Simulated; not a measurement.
Method: DFT PBE, scalar-relativistic, plane waves, PAW. Settings: cutoff 420 eV, Γ-centred meshes spaced at most about 0.3 Å⁻¹, and about 0.25 Å⁻¹ or finer for metals (2π included), Gaussian smearing. Collinear spin in cells that started with moments and kept them past the coarse steps, no spin elsewhere.

These are static total energies at zero pressure.

Two relaxed structures of InGa2N3:

A. (no spin)

```cif
data_structure
_symmetry_space_group_name_H-M 'P-4m2'
_symmetry_Int_Tables_number 115
_cell_length_a 3.0139
_cell_length_b 3.0139
_cell_length_c 9.8367
_cell_angle_alpha 90.000
_cell_angle_beta 90.000
_cell_angle_gamma 90.000
_cell_volume 89.35
loop_
_atom_site_label
_atom_site_type_symbol
_atom_site_symmetry_multiplicity
_atom_site_Wyckoff_symbol
_atom_site_fract_x
_atom_site_fract_y
_atom_site_fract_z
_atom_site_occupancy
In1 In 1 b 0.50000 0.50000 0.00000 1
Ga1 Ga 2 g 0.50000 0.00000 0.60256 1
N1 N 2 g 0.50000 0.00000 0.38940 1
N2 N 1 a 0.00000 0.00000 0.00000 1
```

B. (site moments N 2.1 μB)

```cif
data_structure
_symmetry_space_group_name_H-M 'I4/mmm'
_symmetry_Int_Tables_number 139
_cell_length_a 6.1145
_cell_length_b 6.1145
_cell_length_c 6.8595
_cell_angle_alpha 90.000
_cell_angle_beta 90.000
_cell_angle_gamma 90.000
_cell_volume 256.45
loop_
_atom_site_label
_atom_site_type_symbol
_atom_site_symmetry_multiplicity
_atom_site_Wyckoff_symbol
_atom_site_fract_x
_atom_site_fract_y
_atom_site_fract_z
_atom_site_occupancy
In1 In 2 b 0.00000 0.00000 0.50000 1
Ga1 Ga 4 d 0.00000 0.50000 0.25000 1
N1 N 2 a 0.00000 0.00000 0.00000 1
N2 N 4 c 0.00000 0.50000 0.00000 1
```

Question: Which is lower in energy, and by how much?

Answer: A is lower, by 0.99 eV/atom. A has space group P-4m2 (No. 115), 14.9 Å³/atom and no gap on its mesh; B has space group I4/mmm (No. 139), 21.4 Å³/atom and no gap. Counting N atoms around Ga and In (those within 1.25 times the shortest such distance or 1.15 times the sum of covalent radii, 1.27 where that leaves under three; a plus sign parts nearer from farther groups; the shortest distance is added where it exceeds 1.18 times the sum of covalent radii), A has In 4, Ga 5 and B has In 4+2 from 3.1 Å, Ga 2. Their magnetic states differ too. Even the lower one lies +0.45 eV/atom against the reference forms of the elements (uncorrected), so neither is stable at this level. In A, In is surrounded by 4 N at 2.13 Å; Ga has 5 N at 2.10–2.13 Å; N on a site of symmetry 2mm has 5 Ga at 2.10–2.13 Å; 1 more site not described. In B, around In lie 4 N at 3.06 Å, 2 N at 3.43 Å and 8 Ga at 3.51 Å; Ga has 2 N at 1.71 Å, 2 Ga at 3.43 Å, 4 In at 3.51 Å and 4 N at 3.51 Å; around N on a site of symmetry 4/mmm lie 4 N at 3.06 Å, 2 In at 3.43 Å and 8 Ga at 3.51 Å (long against covalent radii, as for large ions); 1 more site not described. Both come from invented guesses. A third cell relaxed alike, in P-3m1, lies 261 meV/atom below the lower of the two.

No dispersion correction is applied, so the spacing and binding between layers, chains or molecules are poorly described (P-4m2), and this can change margins and order among such cells. The zero gap of P-4m2 may come from the functional, which often closes small gaps. A magnetic state wasn't ruled out in cells without spin, among them P-4m2. Another magnetic order may lie lower. Cells relaxed within their symmetry can be saddle points.

The 0.99 eV/atom separation mainly reflects how much cation-nitrogen bonding each structure retains. A consists of flat square InN sheets and rocksalt-like GaN double layers, so every atom has close heteropolar neighbours. In B, the short Ga-N contacts of 1.71 Å form linear chains, while In and the remaining N sit in cavities with no neighbour at normal bonding distance. The N moment fits this picture: it suggests a nearly atomic nitrogen with a partly filled 2p shell, probably the isolated site, rather than a closed-shell nitride ion.

The composition is charge-balanced for trivalent cations and nitride, and both GaN and InN prefer tetrahedral, wurtzite-type bonding with a band gap. A's flat fourfold In and fivefold Ga forgo that sp³ bonding, which probably accounts for much of its positive energy against the elements, at odds with the well-known exothermic formation of GaN. The result therefore ranks two unfavourable frameworks and doesn't show whether GaN and InN would mix or separate at this composition.

Timing: 3 of the runs behind this (PBE cell relaxation; inputs of 6 atoms) took 74 s to 4 min of wall time each, on one thread of AMD EPYC 7R43 (Zen 3). Launch command: `dft run input.yaml --threads 1 --pin off --max-ram 2560MiB --backend cpu --events-out ev --progress --plain --runs-dir out`. The hosts were shared, so the times are rough. The program was a development build.
